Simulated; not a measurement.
**TlAsPd2: single point with the program**

System: TlAsPd$_{2}$ (copper gold prototype, strained and with displaced atoms), 4 atoms in the cell.

Input (lattice in Å, positions in fractions of it)
```yaml
crystal:
  lattice:
    - [4.415009, 0.04904, 0.056401]
    - [0.04904, 4.236575, -0.058207]
    - [0.056401, -0.058207, 4.457035]
  atoms:
    - { symbol: Tl, position: [0.076334, 0.024229, 0.47799] }
    - { symbol: Pd, position: [0.093291, 0.543605, 0.990852] }
    - { symbol: As, position: [0.639403, 0.051405, 1.010492] }
    - { symbol: Pd, position: [0.575958, 0.579674, 0.481768] }
kpoints:
  mp_grid: { grid: [2, 2, 2], shift: [0.5, 0.5, 0.5] }
hamiltonian:
  xc: pbe
  pseudopotentials: { kind: nc_fr }
scf:
  occupations: { method: fermi_dirac, width: 0.15 }
output:
  forces: true
  stress: true
  eigenvalues: true
magnetization:
  noncollinear: true
  spin_orbit: true
```

Level of theory: PBE with spin–orbit coupling, plane waves, norm-conserving pseudopotentials.

What the run gave

* Plane-wave cutoff used: 1143 eV
* Pressure: -8.80 GPa
* Largest force: 0.371 eV/Å on As3
* Smearing term TS: 26.0 meV/atom
* Valence electrons: 64
* Irreducible k-points: 4
* CPU time: of the order of 17 core-seconds on a shared host

| atom | Fx (eV/Å) | Fy (eV/Å) | Fz (eV/Å) |
| --- | --- | --- | --- |
| Tl1 | 0.265 | 0.094 | 0.232 |
| Pd2 | -0.033 | -0.360 | 0.024 |
| As3 | -0.324 | 0.061 | -0.169 |
| Pd4 | 0.093 | 0.205 | -0.087 |

Stress tensor in GPa, compression positive:
```
-9.30  0.52  0.84
 0.52 -7.46 -0.31
 0.84 -0.31 -9.63
```

The stress includes the program's correction for the finite plane-wave basis.

The k-mesh is coarse, so these values belong to this mesh and can lie far from the converged ones. The elements were drawn onto a prototype; most such cells aren't known phases.
